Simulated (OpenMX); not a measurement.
The system is GaF.

```
Ga F
1.0
     2.88766    0.00000    0.00000
     0.00000    2.88766    0.00000
     0.00000    0.00000    3.91613
Ga F
1 1
Direct
  0.00000 0.00000 0.00000
  0.50000 0.50000 0.50000
```

The cell was built by a generator and needn't be a form met in nature.

Base run:

```yaml
Program: OpenMX 3.8.5
Functional: PBE
Dispersion: D3
Potentials_or_basis: OpenMX 2013 PBE set, Ga7.0-s3p2d2, F6.0-s2p2d1, grid cutoff 500 Ry
k_mesh: 7 × 7 × 5
Occupations: fermi-dirac, width 0.05 eV
Spin: no spin polarisation
```

Its results: band gap on the k mesh 0.78 eV, indirect (least direct gap 1.98 eV); pressure -3.0 GPa.

After a change of settings the same cell gave: band gap on the k mesh 0.78 eV, indirect (least direct gap 1.98 eV); pressure -5.0 GPa. Which change was it?
A. dispersion from D3 to D4
B. dispersion from D3 to none
C. dispersion from D3 to D3(BJ)

A.

Caveats: an odd mesh through Γ misses points on the zone boundary, where band edges often lie; the basis of atomic orbitals isn't converged, which shifts pressures, moduli and gaps.

Wall time of the runs with 2 atoms in the input: PBE single point, 1.7 min; PBE+D4 single point, 1.7 min; PBE+D3 single point, 1.7 min; PBE+D3(BJ) single point, 1.8 min. They ran on one thread of Intel Xeon 6975P-C (Granite Rapids). This isn't a like-for-like benchmark. The hosts were shared, so the times are rough.
